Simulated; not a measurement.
**Ionic part of the dielectric constant of CdCl$_{2}$, mode by mode**

Theory: DFT PBE, scalar-relativistic, plane waves, PAW. Settings: 420 eV plane-wave cutoff, Γ-centred 4×4×4 mesh, fixed occupations. No spin polarisation. Phonons by linear response, acoustic sum rule imposed.

Space group C2/c (No. 15), monoclinic, a = 10.653 Å, b = 8.001 Å, c = 7.031 Å, β = 131.2°. Cd is surrounded by 4 Cl at 2.52 Å; Cl is surrounded by 2 Cd at 2.52 Å.

It was reached by relaxing an invented guess, and it needn't be the stable form of this composition. Modes under 40 cm⁻¹ are poorly fixed. No dispersion correction is applied, so modes and constants that involve weak contacts between layers, chains or molecules come out too soft.

The primitive cell has V = 225.50 Å³ and ε∞,zz = 2.676. Each polar mode adds Δε = (4.92064×10⁷/V)·S/ν² along z, with S its oscillator strength in e²/amu, ν in cm⁻¹ and V in Å³.

Question: From these modes, find each Δε and ε0,zz.
```json
{"ν (cm⁻¹)": "72.38", "S_zz (e²/amu)": "0.00768"}
{"ν (cm⁻¹)": "208.93", "S_zz (e²/amu)": "0.1922"}
{"ν (cm⁻¹)": "218.29", "S_zz (e²/amu)": "0.0495"}
```

Answer:
```csv
ν (cm⁻¹),Δε
72.38,0.32
208.93,0.96
218.29,0.23
```

The sum is 1.51, so ε0,zz = 4.19; the run's tensor has 4.18.

Question: Where do the longitudinal modes lie for a wave vector along z?

Answer: At 75.19, 216.07, 254.05 cm⁻¹. The Lyddane–Sachs–Teller product Π(ν_LO/ν_TO)² = 1.56 agrees with ε0/ε∞ = 1.56.

Cost: the PBE phonon run behind this took 4.5 min of wall time on one thread of AMD EPYC 9R14 (Zen 4), with a peak memory of 2 GiB. Command: `dft run input.yaml --threads 1 --pin off --max-ram 2560MiB --backend cpu --events-out ev --progress --plain --runs-dir out`. The host was shared, so the time is rough. The program was a development build.
